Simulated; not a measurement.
Molecular dynamics on a 1×1×1 supercell (4 atoms) of B₂SbP (ordering on zincblende), relaxed with r2SCAN. Forces come from r2SCAN in a plane-wave code: Langevin thermostat and barostat (NPT), 100 K, steps of 3 fs. Computed, non-magnetic; the trajectory is short and the cell small, so nothing here is a converged average. The structure comes from a prototype and may be hypothetical.

```yaml
crystal:
  lattice:
    - [1.734072655, 1.0011673142, 5.6870624058]
    - [-1.734072655, 1.0011673142, 5.6870624058]
    - [0.0, -2.0023346283, 5.6870624058]
  atoms:
    - { symbol: P, position: [0.0022211913, 0.0022211913, 0.0022211913] }
    - { symbol: Sb, position: [0.4991154555, 0.4991154555, 0.4991154555] }
    - { symbol: B, position: [0.6331683187, 0.6331683187, 0.6331683187] }
    - { symbol: B, position: [0.1154950345, 0.1154950345, 0.1154950345] }
kpoints:
  mp_grid: { grid: [4, 4, 4] }
hamiltonian:
  xc: r2scan
scf:
  occupations: { method: fermi_dirac, width: 0.02 }
md:
  ensemble: npt_langevin
  temperature: 100
  timestep: 3.0
  n_steps: 30
  initial_velocities: maxwell_boltzmann
  seed: 538
```

Run as `dft run input.yaml --threads 4 --pin off --max-ram 3686MiB --backend cpu --events-out ev --progress --plain --runs-dir out`. It took 2.4 min on 4 threads of Arm Neoverse N1, with other jobs on the host; peak host memory 0.59 GiB.

```csv
step,t (fs),T (K),free energy F from step 0 (meV/atom),kinetic energy (meV/atom),pressure (GPa),volume (Å³/atom),largest force (eV/Å)
0,0,75,0.0,9.7,0.21,14.81,0.05
1,3,68,1.3,8.8,0.21,14.81,0.35
2,6,34,4.0,4.4,0.18,14.81,0.61
3,9,17,6.4,2.1,0.24,14.81,0.77
4,12,14,7.1,1.8,0.30,14.80,0.80
5,15,27,5.9,3.4,0.36,14.79,0.72
6,18,33,3.8,4.3,0.41,14.79,0.56
7,21,49,1.7,6.3,0.41,14.78,0.36
8,24,62,0.6,8.1,0.42,14.78,0.19
9,27,74,1.4,9.5,0.45,14.78,0.30
10,30,69,4.3,8.9,0.48,14.78,0.58
11,33,50,8.5,6.5,0.51,14.79,0.85
12,36,30,11.7,3.8,0.44,14.80,1.03
13,39,30,11.9,3.9,0.23,14.83,1.05
14,42,52,9.2,6.7,-0.14,14.86,0.91
15,45,129,5.4,16.7,-0.51,14.91,0.65
16,48,157,3.9,20.3,-0.85,14.95,0.44
17,51,148,6.6,19.1,-1.12,14.99,0.76
18,54,116,12.0,15.0,-1.31,15.02,0.99
19,57,63,17.0,8.1,-1.46,15.04,1.06
20,60,47,19.4,6.1,-1.58,15.06,1.03
21,63,48,19.7,6.2,-1.67,15.08,1.01
22,66,64,18.4,8.3,-1.70,15.09,0.98
23,69,98,15.7,12.7,-1.66,15.08,0.92
24,72,112,13.3,14.5,-1.56,15.07,0.90
25,75,115,12.4,14.9,-1.47,15.06,0.95
26,78,98,12.1,12.6,-1.40,15.05,0.98
27,81,93,11.8,12.0,-1.29,15.04,0.95
28,84,81,11.8,10.5,-1.10,15.02,0.88
29,87,82,11.5,10.6,-0.87,14.99,0.81
30,90,87,10.4,11.3,-0.63,14.95,0.74
```

The temperature starts at 75 K, is lowest at step 4 (14 K, 12 fs) and ends at 87 K. The atoms start on their lattice sites with kinetic energy alone, so much of it first passes into potential energy. The first value is 3/4 of the setting, since velocities are drawn without the motion of the centre of mass and T is counted over all atoms.

Positions (Å) and forces (eV/Å) at step 30:
```
cell (Å): 1.740 1.004 5.705; -1.740 1.004 5.705; 0.000 -2.009 5.705
P   -0.019  -0.048   0.044     0.066   0.703  -0.193
Sb   0.064  -0.034   8.514    -0.332   0.412   0.515
B   -0.028   0.004  10.842     0.150  -0.651  -0.179
B    0.050  -0.010   1.973     0.115  -0.465  -0.143
```
